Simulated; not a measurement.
The calculation used an electronic-structure code, DFT PBE, scalar-relativistic, plane waves, PAW. Several structures of TiS3 from a search were relaxed, and the powder pattern of one of them was computed from 10° to 70° in 2θ (λ = 1.5406 Å).

Cu Kα1 powder pattern (kinematic, no thermal factors).
| 2θ (°) | relative intensity |
| --- | --- |
| 12.53 | 100 |
| 25.22 | 7 |
| 25.70 | 1 |
| 28.69 | 13 |
| 36.31 | 19 |
| 38.23 | 6 |
| 38.89 | 47 |
| 45.02 | 25 |
| 46.64 | 13 |
| 51.78 | 3 |
| 52.81 | 14 |
| 54.01 | 4 |
| 54.51 | 7 |
| 58.68 | 5 |
| 59.40 | 2 |
| 61.21 | 2 |
| 65.11 | 1 |
| 65.78 | 6 |
| 66.16 | 2 |
| 67.05 | 4 |

Problem. Which structure gives it?
A.

```
Ti S
1.0
     3.10025    0.00000    0.00000
     0.00000    3.10025    0.00000
     0.00000    0.00000    7.38836
Ti S
1 3
Direct
  0.00000 0.00000 0.00000
  0.50000 0.50000 0.81514
  0.50000 0.50000 0.18487
  0.50000 0.50000 0.50000
```

B.

```
Ti S
1.0
     3.46390    0.00000    0.00000
     0.00000    3.46390    0.00000
     0.00000    0.00000    7.05666
Ti S
1 3
Direct
  0.50000 0.50000 0.08990
  0.00000 0.50000 0.83494
  0.00000 0.00000 0.24021
  0.50000 0.00000 0.83494
```

C.

```
Ti S
1.0
     5.43137    0.00000    0.00000
    -2.71569    4.70371    0.00000
     0.00000    0.00000    6.25834
Ti S
2 6
Direct
  0.00000 0.00000 0.00000
  0.00000 0.00000 0.50000
  0.00000 0.33844 0.25000
  0.66156 0.00000 0.75000
  0.00000 0.66156 0.75000
  0.33844 0.00000 0.25000
  0.66156 0.66156 0.25000
  0.33844 0.33844 0.75000
```

Solution. B. Its strongest line, at 2θ = 12.53°, has d = λ/(2 sin θ) = 7.056 Å and is the (0 0 1) reflection of the conventional P4mm cell with a = 3.464 Å, c = 7.057 Å. The others have their strongest lines at 36.0° (P6_3/mcm); 47.1° (P4/mmm). In energy it is the lowest of those shown.

These are computed cells and needn't be stable.

Time and hardware: 3 of the runs behind this (PBE cell relaxation; inputs of 4 to 8 atoms) took 46 s to 8.2 min of wall time each, on one thread of Arm Neoverse V1. Launch command: `dft run input.yaml --threads 1 --pin off --max-ram 2560MiB --backend cpu --events-out ev --progress --plain --runs-dir out`. The hosts were shared, and the program was a development build.
